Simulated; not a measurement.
Input and output of a single-point calculation on SnSe2 (fluorite) (r2SCAN). Cell and atoms come from a relaxation with r2SCAN.

```yaml
crystal:
  lattice:
    - [0.0, 3.4068553671, 3.4068553671]
    - [3.4068553671, 0.0, 3.4068553671]
    - [3.4068553671, 3.4068553671, 0.0]
  atoms:
    - { symbol: Sn, position: [0.0, 0.0, 0.0] }
    - { symbol: Se, position: [0.25, 0.25, 0.25] }
    - { symbol: Se, position: [0.75, 0.75, 0.75] }
kpoints:
  mp_grid: { grid: [6, 6, 6] }
  band_path:
    path:
      - [0.0, 0.0, 0.0]
      - [0.5, 0.0, 0.5]
      - [0.625, 0.25, 0.625]
      - [0.375, 0.375, 0.75]
      - [0.5, 0.5, 0.5]
      - [0.5, 0.25, 0.75]
    npoints: 1
hamiltonian:
  xc: r2scan
scf:
  occupations: { method: fermi_dirac, width: 0.02 }
  n_extra_bands: 4
output:
  forces: true
  stress: true
  eigenvalues: true
  write_density: true
  write_potential: true
  elf: true
  volumetric_format: npy
```

The output follows, shortened, with numbered blanks.
```
scf.n_extra_bands = 4 over 23 filled bands (N_el = 46.0): the run solves 27 bands
Functional definition: r2SCAN
Crystal: 3 atoms, lattice volume = 79.084 Å³
Basis set: ecut = 500 eV, 1989 PW (Γ)
[1]
Free energy (F): -16994.465892 eV
Internal energy: -16994.458975 eV  (E = F + TS)
E sigma→0 (E₀):  -16994.462433 eV
Entropy (-TS):   -0.006916 eV (-2.305 meV/atom)
[2]
--- Stress (GPa, compression-positive) ---
[3]
--- Band table (eV; the first three rows and the last of 16) ---
[4]
```

The rows of the band table are 0: (0, 0, 0) = Γ, 1: (0, 0, 1/6), 2: (0, 0, 1/3), 15: (1/6, -1/2, -1/3).

Problem. What stood in the gaps? They hold the stress, the Fermi energy and the band table, the symmetry found.

Solution.
```
[1]
Symmetry: 48 space group operations
Space group: Fm-3m (ITA 225)
[2]
Fermi energy:    8.231943 eV
[3]
       -0.048033       0.000000       0.000000
        0.000000      -0.048033       0.000000
        0.000000       0.000000      -0.048033
  P = ⅓ Tr σ = -0.0480 GPa (-0.480 kbar)
[4]
  k-point 0: bands = […, 4.3460, 5.2419, 5.2419, 5.2419, 6.6631, 6.6631, 6.6631, 10.4518, 10.4518, 10.4518]
  k-point 1: bands = […, 3.2241, 5.1264, 5.1264, 5.1382, 6.5445, 6.5445, 8.0594, 10.7703, 10.8004, 10.8004]
  k-point 2: bands = […, 1.9633, 4.9614, 4.9614, 5.2128, 6.2396, 6.2396, 9.0874, 11.8142, 11.8142, 12.6497]
  k-point 15: bands = […, 0.0985, 3.1354, 4.3093, 6.5158, 7.8080, 8.4873, 8.7573, 12.3385, 12.5336, 13.6072]
```
Only the leading digits can be foreseen; the rest is this run's record.

Command: `dft run input.yaml --threads 2 --pin off --max-ram 2211MiB --backend cpu --events-out ev --progress --plain --runs-dir out`. Wall time 5.5 s on 2 threads of Intel(R) Xeon(R) Platinum 8488C (Sapphire Rapids), on a shared host; peak host memory 0.59 GiB.

These are computed values for a spin-unpolarised cell that may be hypothetical; none is a measurement.

Spin-orbit coupling is left out, which matters wherever the heavy atoms make up the band edges.

Overlapping bands make a metal at that level, for which these meshes are coarse; small forces, stresses and energy differences are uncertain.
